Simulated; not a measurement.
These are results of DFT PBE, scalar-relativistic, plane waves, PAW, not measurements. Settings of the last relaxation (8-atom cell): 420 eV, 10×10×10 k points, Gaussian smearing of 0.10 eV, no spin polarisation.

Energies over the elements count from the elements' standard structures at the same level (N₂ as a molecule), with no fitted energy shifts.

Task: Suggest a trial structure for a cubic metal made of N, Ti and W, with a formation energy near −1.26 eV/atom and a density near 8.19 g/cm³, in a cell of 8 atoms.

Result: Ti₃WN₄, space group Pm-3m (No. 221). Around Ti lie 6 N at 2.13 Å, 4 W at 3.02 Å and 8 Ti at 3.02 Å; W has 6 N at 2.13 Å and 12 Ti at 3.02 Å; N on a site of symmetry 4/mmm has 2 W at 2.13 Å and 4 Ti at 2.13 Å; around N on a site of symmetry m-3m lie 6 Ti at 2.13 Å.

Space group Pm-3m (No. 221). a = 4.269 Å, b = 4.269 Å, c = 4.269 Å, α = 90.00°, β = 90.00°, γ = 90.00°
```csv
atom,site,symmetry,x,y,z
Ti,3d,4/mm.m,0.0000,0.0000,0.5000
W,1b,m-3m,0.5000,0.5000,0.5000
N,3c,4/mm.m,0.5000,0.5000,0.0000
N,1a,m-3m,0.0000,0.0000,0.0000
```

| Quantity | Value |
| --- | --- |
| Volume per atom | 9.72 Å³ |
| Density | 8.19 g/cm³ |
| Formation energy | −1.26 eV/atom |
| Gap on the 10×10×10 mesh of the 8-atom cell | 0 eV (a metal) |

The structure comes from a generated guess, relaxed at this level; another structure or a mixture of phases may lie lower. The answer needn't be unique; the calculation gave this one.

These runs have no spin–orbit coupling, which can matter for W. Symmetry constrained the relaxation, so the result can be a saddle point.

Wall-clock times with 8 atoms in the input, where recorded: PBE single point, 31 s; PBE cell relaxation (2 runs), 42 s to 2.6 min each. They ran on one thread of Arm Neoverse V1. Launch command: `dft run input.yaml --threads 1 --pin off --max-ram 2560MiB --backend cpu --events-out ev --progress --plain --runs-dir out`. Each time covers all that its run computed. The hosts were shared, so the times are rough. The program was a development build.
